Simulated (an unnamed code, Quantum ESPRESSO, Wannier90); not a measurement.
# straight chain of alternating Al and N, spacing 1.73 Å: Wannier functions and conductance, part 2 of 5

Aim: a Wannier model and the conductance steps that follow from it, for this wire: straight chain of alternating Al and N, spacing 1.73 Å.

Quantum ESPRESSO 7.5 and Wannier90 3.1.0; plane-wave DFT, PBE, GBRV ultrasoft pseudopotentials; cross-check by the unnamed code with PAW datasets.

So far. Step 2 (Ground state): The run needed 10 iterations to bring the estimated error under 1e-07 Ry.

### 4. Neighbour list from wannier90 -pp

Level of this step: maximally localised Wannier functions and ballistic conductance; plane-wave DFT, PBE, GBRV ultrasoft pseudopotentials (Wannier90).

The .win file sets projections and windows: states in the frozen window are kept exactly, the outer window gives room to disentangle.

Input file wan.win:

```
num_wann = 8
num_bands = 18
num_iter = 200
num_print_cycles = 20
conv_tol = 1e-8
conv_window = 5
guiding_centres = true
dis_num_iter = 1500
dis_conv_tol = 1e-8
dis_win_min = -13.9034
dis_win_max = 6.0966
dis_froz_max = -1.4034
search_shells = 120
fermi_energy = -2.9034

transport = true
transport_mode = bulk
one_dim_axis = z
dist_cutoff = 17.21
dist_cutoff_mode = one_dim
tran_win_min = -4.0
tran_win_max = 2.0
tran_energy_step = 0.02

bands_plot = true
bands_num_points = 96
begin kpoint_path
G 0.0 0.0 0.0 Z 0.0 0.0 0.5
end kpoint_path

begin projections
Al:s;p
N:s;p
end projections

begin unit_cell_cart
ang
  8.0000000000 0.0000000000 0.0000000000
  0.0000000000 8.0000000000 0.0000000000
  0.0000000000 0.0000000000 3.4626000000
end unit_cell_cart

begin atoms_frac
  Al 0.0000000000 0.0000000000 0.0000000000
  N  0.0000000000 0.0000000000 0.5000000000
end atoms_frac

mp_grid = 1 1 10
begin kpoints
  0.0 0.0 0.0000000000
  0.0 0.0 0.1000000000
  0.0 0.0 0.2000000000
  0.0 0.0 0.3000000000
  0.0 0.0 0.4000000000
  0.0 0.0 0.5000000000
  0.0 0.0 0.6000000000
  0.0 0.0 0.7000000000
  0.0 0.0 0.8000000000
  0.0 0.0 0.9000000000
end kpoints
```

On the command line:

```bash
$ OMP_NUM_THREADS=1 wannier90.x -pp wan > wan.pp.log
```

The program printed:

```text
+---------------------------------------------------+
             |                                                   |
             |                   WANNIER90                       |
             |                                                   |
             +---------------------------------------------------+
             |                                                   |
             |        Welcome to the Maximally-Localized         |
             |        Generalized Wannier Functions code         |
             |                             |
             |                                                   |
             |                                                   |
             |  Wannier90 Developer Group:                       |
             |    Giovanni Pizzi    (EPFL)                       |
             |    Valerio Vitale    (Cambridge)                  |
             |    David Vanderbilt  (Rutgers University)         |
             |    Nicola Marzari    (EPFL)                       |
             |    Ivo Souza         (Universidad del Pais Vasco) |
             |    Arash A. Mostofi  (Imperial College London)    |
             |    Jonathan R. Yates (University of Oxford)       |
             |                                                   |
             |  For the full list of Wannier90 3.x authors,      |
             |  please check the code documentation and the      |
             |  README on the GitHub page of the code            |
             |                                                   |
             |                                                   |
             |  Please cite                                      |
             |                                                   |
             |  [ref] "Wannier90 as a community code:            |
             |        new features and applications",            |
             |        G. Pizzi et al., J. Phys. Cond. Matt. 32,  |
             |        165902 (2020).                             |
             |            |
             |                                                   |
             |  in any publications arising from the use of      |
             |  this code. For the method please cite            |
             |                                                   |
             |  [ref] "Maximally Localized Generalised Wannier   |
             |         Functions for Composite Energy Bands"     |
             |         N. Marzari and D. Vanderbilt              |
             |         Phys. Rev. B 56 12847 (1997)              |
             |                                                   |
             |  [ref] "Maximally Localized Wannier Functions     |
             |         for Entangled Energy Bands"               |
             |         I. Souza, N. Marzari and D. Vanderbilt    |
             |         Phys. Rev. B 65 035109 (2001)             |
             |                                                   |
             |                                                   |
             | Copyright (c) 1996-2020                           |
             |        The Wannier90 Developer Group and          |
             |        individual contributors                    |
             |                                                   |
             |      Release: 3.1.0        5th March    2020      |
             |                                                   |
             | This program is free software; you can            |
             | redistribute it and/or modify it under the terms  |
             | of the GNU General Public License as published by |
             | the Free Software Foundation; either version 2 of |
             | the License, or (at your option) any later version|
             |                                                   |
             | This program is distributed in the hope that it   |
             | will be useful, but WITHOUT ANY WARRANTY; without |
             | even the implied warranty of MERCHANTABILITY or   |
             | FITNESS FOR A PARTICULAR PURPOSE. See the GNU     |
             | General Public License for more details.          |
             |                                                   |
             | You should have received a copy of the GNU General|
             | Public License along with this program; if not,   |
             | write to the Free Software Foundation, Inc.,      |
             | 675 Mass Ave, Cambridge, MA 02139, USA.           |
             |                                                   |
             +---------------------------------------------------+
[date or host left out]
             +---------------------------------------------------+

 ******************************************************************************
 * -> Using CODATA 2006 constant values                                       *
 *    (                      *
 * -> Using Bohr value from CODATA                                            *
 ******************************************************************************

 Running in serial (with parallel executable)

                                    ------
                                    SYSTEM
                                    ------

                              Lattice Vectors (Ang)
                    a_1     8.000000   0.000000   0.000000
                    a_2     0.000000   8.000000   0.000000
                    a_3     0.000000   0.000000   3.462600

                   Unit Cell Volume:     221.60640  (Ang^3)

                        Reciprocal-Space Vectors (Ang^-1)
                    b_1     0.785398   0.000000   0.000000
                    b_2     0.000000   0.785398   0.000000
                    b_3     0.000000   0.000000   1.814586

 *----------------------------------------------------------------------------*
 |   Site       Fractional Coordinate          Cartesian Coordinate (Ang)     |
 +----------------------------------------------------------------------------+
 | Al   1   0.00000   0.00000   0.00000   |    0.00000   0.00000   0.00000    |
 | N    1   0.00000   0.00000   0.50000   |    0.00000   0.00000   1.73130    |
 *----------------------------------------------------------------------------*
                                ------------
                                K-POINT GRID
                                ------------

             Grid size =  1 x  1 x 10      Total points =   10

 *---------------------------------- MAIN ------------------------------------*
 |  Number of Wannier Functions               :                 8             |
[...]
|  Write on-site energies <0n|H|0n> to file  :                 F             |
 |  Use guiding centre to control phases      :                 T             |
 |  Use phases for initial projections        :                 F             |
 |  Iterations before starting guiding centres:                 0             |
 |  Iterations between using guiding centres  :                 1             |
 *----------------------------------------------------------------------------*
 *------------------------------- DISENTANGLE --------------------------------*
 |  Using band disentanglement                :                 T             |
 |  Total number of iterations                :              1500             |
 |  Mixing ratio                              :             0.500             |
 |  Convergence tolerence                     :         1.000E-08             |
 |  Convergence window                        :                 3             |
 *----------------------------------------------------------------------------*
 *-------------------------------- PLOTTING ----------------------------------*
 |  Plotting interpolated bandstructure       :                 T             |
 |   Number of K-path sections                :                 1             |
 |   Divisions along first K-path section     :                96             |
 |   Output format                            :           gnuplot             |
 |   Output mode                              :               s-k             |
 *----------------------------------------------------------------------------*
 |   K-space path sections:                                                   |
 |    From: G       0.000  0.000  0.000     To: Z       0.000  0.000  0.500   |
 *----------------------------------------------------------------------------*
 *------------------------------- TRANSPORT ----------------------------------*
 |  Transport mode                            :              bulk             |
 |   Hamiltonian from external files          :                 F             |
 |   System extended in                       :                 z             |
 |   Centre of the unit cell to which WF are translated (fract. coords):      |
 |                                       0.000000,    0.000000,    0.000000   |
 |  Fermi energy (eV)                         :            -2.903             |
 *----------------------------------------------------------------------------*

 *---------------------------------- K-MESH ----------------------------------*
 +----------------------------------------------------------------------------+
 |                    Distance to Nearest-Neighbour Shells                    |
 |                    ------------------------------------                    |
 |          Shell             Distance (Ang^-1)          Multiplicity         |
 |          -----             -----------------          ------------         |
 |             1                   0.181459                      2            |
 |             2                   0.362917                      2            |
 |             3                   0.544376                      2            |
 |             4                   0.725834                      2            |
 |             5                   0.785398                      4            |
 |             6                   0.806088                      8            |
 |             7                   0.865193                      8            |
 |             8                   0.907293                      2            |
 |             9                   0.955613                      8            |
 |            10                   1.069432                      8            |
 |            11                   1.088752                      2            |
 |            12                   1.110721                      4            |
 |            13                   1.125446                      8            |
 |            14                   1.168507                      8            |
 |            15                   1.200013                      8            |
 |            16                   1.236950                      8            |
[...]
|           113                   2.973589                     16            |
 |           114                   2.973949                      8            |
 |           115                   2.986469                      8            |
 |           116                   2.986827                      8            |
 |           117                   3.007693                      8            |
 |           118                   3.033881                     16            |
 |           119                   3.075910                     16            |
 |           120                   3.084796                      2            |
 +----------------------------------------------------------------------------+
 | The b-vectors are chosen automatically                                     |
 | The following shells are used:   1,  5                                     |
 +----------------------------------------------------------------------------+
 |                        Shell   # Nearest-Neighbours                        |
 |                        -----   --------------------                        |
 |                          1               2                                 |
 |                          5               4                                 |
 +----------------------------------------------------------------------------+
 | Completeness relation is fully satisfied [Eq. (B1), PRB 56, 12847 (1997)]  |
 +----------------------------------------------------------------------------+
 |                  b_k Vectors (Ang^-1) and Weights (Ang^2)                  |
 |                  ----------------------------------------                  |
 |            No.         b_k(x)      b_k(y)      b_k(z)        w_b           |
 |            ---        --------------------------------     --------        |
 |             1         0.000000    0.000000    0.181459    15.185004        |
 |             2         0.000000    0.000000   -0.181459    15.185004        |
 |             3         0.785398    0.000000    0.000000     0.810569        |
 |             4         0.000000    0.785398    0.000000     0.810569        |
 |             5         0.000000   -0.785398    0.000000     0.810569        |
 |             6        -0.785398    0.000000    0.000000     0.810569        |
 +----------------------------------------------------------------------------+
 |                           b_k Directions (Ang^-1)                          |
 |                           -----------------------                          |
 |            No.           x           y           z                         |
 |            ---        --------------------------------                     |
 |             1         0.000000    0.000000    0.181459                     |
 |             2         0.785398    0.000000    0.000000                     |
 |             3         0.000000    0.785398    0.000000                     |
 +----------------------------------------------------------------------------+

 *============================================================================*

 Starting a new Wannier90 calculation ...

 Exiting... wan.nnkp written.
```

Hardware: 1 MPI rank of Arm Neoverse V2, shared host.

### 5. Overlaps and projections

pw2wannier90.x computes the overlaps between neighbouring k-points and the projections.

Input file wan.p2w.in:

```
&inputpp
  prefix = 'nscf'
  outdir = './out'
  seedname = 'wan'
  write_mmn = .true.
  write_amn = .true.
  write_unk = .false.
/
```

On the command line:

```bash
$ OMP_NUM_THREADS=1 mpirun -n 2 pw2wannier90.x -in wan.p2w.in > wan.p2w.out
```

The program printed:

```text
[banner, memory and clock lines left out]
Program PW2WANNIER v.7.5 starts

          URL

     Reading nscf_save data

     ./out/nscf.save/

     IMPORTANT: XC functional enforced from input :
     Exchange-correlation= PBE
                           (   1   4   3   4   0   0   0)
     Any further DFT definition will be discarded
     Please, verify this is what you really want

     negative rho (up, down):  8.250E-05 0.000E+00
     Reading collected, re-writing distributed wavefunctions

      Spin CASE ( default = unpolarized )

  Wannier mode is: standalone

  -----------------
  *** Reading nnkp
  -----------------

  Checking info from wannier.nnkp file

  - Real lattice is ok
  - Reciprocal lattice is ok
  - K-points are ok
  - Number of wannier functions is ok (  8)
  - All guiding functions are given

  Projections:
    0.000000    0.000000    0.000000  0  1  1    1.000000
    0.000000    0.000000    0.000000  1  1  1    1.000000
    0.000000    0.000000    0.000000  1  2  1    1.000000
    0.000000    0.000000    0.000000  1  3  1    1.000000
    0.000000    0.000000    0.216413  0  1  1    1.000000
    0.000000    0.000000    0.216413  1  1  1    1.000000
    0.000000    0.000000    0.216413  1  2  1    1.000000
    0.000000    0.000000    0.216413  1  3  1    1.000000

  Reading data about k-point neighbours

  All neighbours are found

  Opening pp-files

  *** Compute  A projections

  Number of local k points =       10
       1       2       3       4       5       6       7       8       9      10
  AMN calculated

  ---------------
  *** Compute  M
  ---------------

  Number of local k points =       10
       1       2       3       4       5       6       7       8       9      10
  MMN calculated

  *** Orbital terms are not computed

  *** SHC terms are not computed

  ----------------
  *** Write bands
  ----------------

  *** Plot info is not printed

  *** Parity info is not printed

  ------------
  *** Stop pp
  ------------

     Internal routines:
```

(Continued in part 3 of 5.)

[Logs are printed without paths, hosts, clocks, repeated set-up lines and the standing remarks that a program may print on its own settings, such as how far it seeks lower states.]

[Hosts, paths, dates, database ids (printed as entryN), source tags and the programs' standing remarks are cut or masked in the printed files.]

[Maps of the electrostatic potential energy from the unnamed code leave out the sawtooth potential of an applied field or a dipole correction, so their vacuum need not be flat; planar profiles and work functions include it.]
